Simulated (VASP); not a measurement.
# MnO₂: convergence, band structure

MnO₂, P4_2/mnm (no. 136), 6 atoms in the cell. PBEsol, DFT+U; PAW potentials Mn_pv, O (PBE set). VASP 6.6.1.

Wanted: band energies at the path's corners within 0.02 eV; smallest gap over path and mesh within 0.01 eV.

What the run is for: bands; Route: KPOINTS_OPT.

Caution: the series after EDIFF ran at its loose choice, so their scatter is partly unfinished convergence.

Band energies at the path's corners: the two highest filled and two next bands alone, counted from the valence top.

POSCAR:
```
MnO2
1.0
    4.4004184607      0.0000000000      0.0000000000
    0.0000000000      4.4004184607      0.0000000000
    0.0000000000      0.0000000000      2.8670779400
Mn O
2 4
Direct
    0.5000000000      0.5000000000      0.5000000000
    0.0000000000      0.0000000000      0.0000000000
    0.8049161500      0.1950838500      0.5000000000
    0.6950838500      0.6950838500      0.0000000000
    0.1950838500      0.8049161500      0.5000000000
    0.3049161500      0.3049161500      0.0000000000
```

The series start from Plane-wave cutoff (eV): 460; k-point mesh: 4 × 4 × 6; Electronic threshold (eV): 1e-6; Precision mode (PREC): Accurate; Bands in all (NBANDS): 46; Aspherical gradient terms in the spheres (LASPH): yes; Highest l that the mixer handles (LMAXMIX): 4. Each series keeps the choices made before it, and each single choice may use up half of a tolerance.

## Plane-wave cutoff (eV)

| Plane-wave cutoff (eV) | Band energies at the path's corners, largest deviation (eV) | Smallest gap over path and mesh (eV) | Time (s) |
|---|---|---|---|
| 320 | 0.022 | 0.211 | 28 |
| 400 | 0.009 | 0.227 | 37 |
| 460 | 0.001 | 0.222 | 35 |
| 520 | 0.001 | 0.222 | 49 |
| 640 (reference) | 0.000 | 0.223 | 52 |

Chosen: 400, the loosest value from which every tighter one stays within half of the tolerance.

## k-point mesh

| k-point mesh | Band energies at the path's corners, largest deviation (eV) | Smallest gap over path and mesh (eV) | Time (s) |
|---|---|---|---|
| 2 × 2 × 3 | 0.061 | 0.194 | 28 |
| 3 × 3 × 4 | 0.012 | 0.227 | 35 |
| 3 × 3 × 5 | 0.013 | 0.227 | 39 |
| 4 × 4 × 6 | 0.005 | 0.227 | 37 |
| 5 × 5 × 8 | 0.001 | 0.227 | 36 |
| 6 × 6 × 10 (reference) | 0.000 | 0.227 | 49 |

Chosen: 4 × 4 × 6.

## Electronic threshold (eV)

| Electronic threshold (eV) | Band energies at the path's corners, largest deviation (eV) | Smallest gap over path and mesh (eV) |
|---|---|---|
| 0.001 | 0.003 | 0.212 |
| 0.0001 | 0.001 | 0.226 |
| 1e-5 | 0.001 | 0.227 |
| 1e-6 | 0.000 | 0.227 |
| 1e-7 (reference) | 0.000 | 0.227 |

Chosen: 0.0001.

## Precision mode (PREC)

| Precision mode (PREC) | Band energies at the path's corners, largest deviation (eV) | Smallest gap over path and mesh (eV) | Time (s) |
|---|---|---|---|
| SingleN | 0.004 | 0.228 | 11 |
| Normal | 0.001 | 0.226 | 12 |
| Accurate (reference) | 0.000 | 0.226 | 26 |

Chosen: SingleN.

## Bands in all (NBANDS)

| Bands in all (NBANDS) | Band energies at the path's corners, largest deviation (eV) | Smallest gap over path and mesh (eV) | Time (s) |
|---|---|---|---|
| 32 | 0.001 | 0.227 | 8.2 |
| 33 | 0.001 | 0.226 | 8.5 |
| 34 | 0.001 | 0.226 | 8.2 |
| 36 | 0.001 | 0.227 | 8.8 |
| 46 | 0.000 | 0.228 | 11 |
| 56 (reference) | 0.000 | 0.228 | 12 |

Chosen: 32.

## Aspherical gradient terms in the spheres (LASPH)

| Aspherical gradient terms in the spheres (LASPH) | Band energies at the path's corners, largest deviation (eV) | Smallest gap over path and mesh (eV) | Time (s) |
|---|---|---|---|
| yes | 0.000 | 0.227 | 8.2 |
| no | 0.071 | 0.176 | 6.8 |

Chosen: yes; no other choice that stays within half of the tolerance saves 30 % of the time.

## Highest l that the mixer handles (LMAXMIX)

| Highest l that the mixer handles (LMAXMIX) | Band energies at the path's corners, largest deviation (eV) | Smallest gap over path and mesh (eV) | Time (s) |
|---|---|---|---|
| 4 | 0.000 | 0.227 | 8.2 |
| 2 | 0.002 | 0.227 | 8.0 |
| 6 | 0.000 | 0.227 | 7.7 |

Chosen: 4.

## All choices together

| Input | Band energies at the path's corners, largest deviation (eV) | Smallest gap over path and mesh (eV) | Time (s) |
|---|---|---|---|
| the program's defaults (naive) | 0.072 | 0.173 | 13 |
| chosen settings | 0.010 | 0.227 | 8.2 |
| reference settings throughout | 0.000 | 0.223 | 155 |

The tolerance is met.

## The input

INCAR:
```
SYSTEM = MnO2
GGA      = PS             ! functional
ISPIN    = 2              ! spin polarisation
MAGMOM   = 4 -4 0 0 0 0   ! initial moments
LORBIT   = 11             ! projections on sites
LDAU     = .TRUE.         ! DFT+U
LDAUTYPE = 2            
LDAUL    = 2 -1           ! shell
LDAUU    = 5 0            ! U, eV
LDAUJ    = 0 0          
ISMEAR   = 0              ! smearing method
SIGMA    = 0.03           ! smearing width, eV
LWAVE    = .FALSE.        ! write WAVECAR
LCHARG   = .FALSE.        ! write CHGCAR
NBANDS   = 32             ! bands
PREC     = SingleN        ! precision mode
LASPH    = .TRUE.         ! aspherical terms in the spheres
LREAL    = .FALSE.        ! projectors in reciprocal space
ALGO     = Normal         ! electronic algorithm
EDIFF    = 1E-4           ! SCF threshold, eV
NELM     = 200            ! most SCF steps
GGA_COMPAT= .FALSE.      
ENCUT    = 400            ! plane-wave cutoff, eV
EFERMI   = MIDGAP       
LMAXMIX  = 4              ! l up to which the mixer works
KPAR     = 4             
```

KPOINTS:
```
Automatic mesh
0
Gamma
  4 4 6
  0 0 0
```

KPOINTS_OPT:
```
path GXMGZRAZ,XR,MA
5
line-mode
reciprocal
 0.0000000000  0.0000000000  0.0000000000  G
 0.0000000000  0.5000000000  0.0000000000  X

 0.0000000000  0.5000000000  0.0000000000  X
 0.5000000000  0.5000000000  0.0000000000  M

 0.5000000000  0.5000000000  0.0000000000  M
 0.0000000000  0.0000000000  0.0000000000  G

 0.0000000000  0.0000000000  0.0000000000  G
 0.0000000000  0.0000000000  0.5000000000  Z

 0.0000000000  0.0000000000  0.5000000000  Z
 0.0000000000  0.5000000000  0.5000000000  R

 0.0000000000  0.5000000000  0.5000000000  R
 0.5000000000  0.5000000000  0.5000000000  A

 0.5000000000  0.5000000000  0.5000000000  A
 0.0000000000  0.0000000000  0.5000000000  Z

 0.0000000000  0.5000000000  0.0000000000  X
 0.0000000000  0.5000000000  0.5000000000  R

 0.5000000000  0.5000000000  0.0000000000  M
 0.5000000000  0.5000000000  0.5000000000  A
```

Commands:
```
cat potpaw_PBE.64/Mn_pv/POTCAR potpaw_PBE.64/O/POTCAR > POTCAR
mpirun -np 4 vasp_std > vasp.out
```

Limits: The moments start antiparallel; another order may lie lower; 5 points a segment give these numbers, but are too few to draw the bands.

The chosen input took VASP 6.6.1 8.2 s on 4 cores (Intel Xeon 6975P-C (Granite Rapids)), a shared host.

## An input that fails: tetrahedra on too few k points

VASP's message: IBZKPT: tetrahedron method fails for NKPT<4. NKPT = 1.

k mesh: 4 × 4 × 6 becomes 1 × 1 × 1.

Changes against the starting input:
```
- ISMEAR = 0
- NELM = 200
- KPAR = 4
+ ISMEAR = -5
+ NELM = 63
```
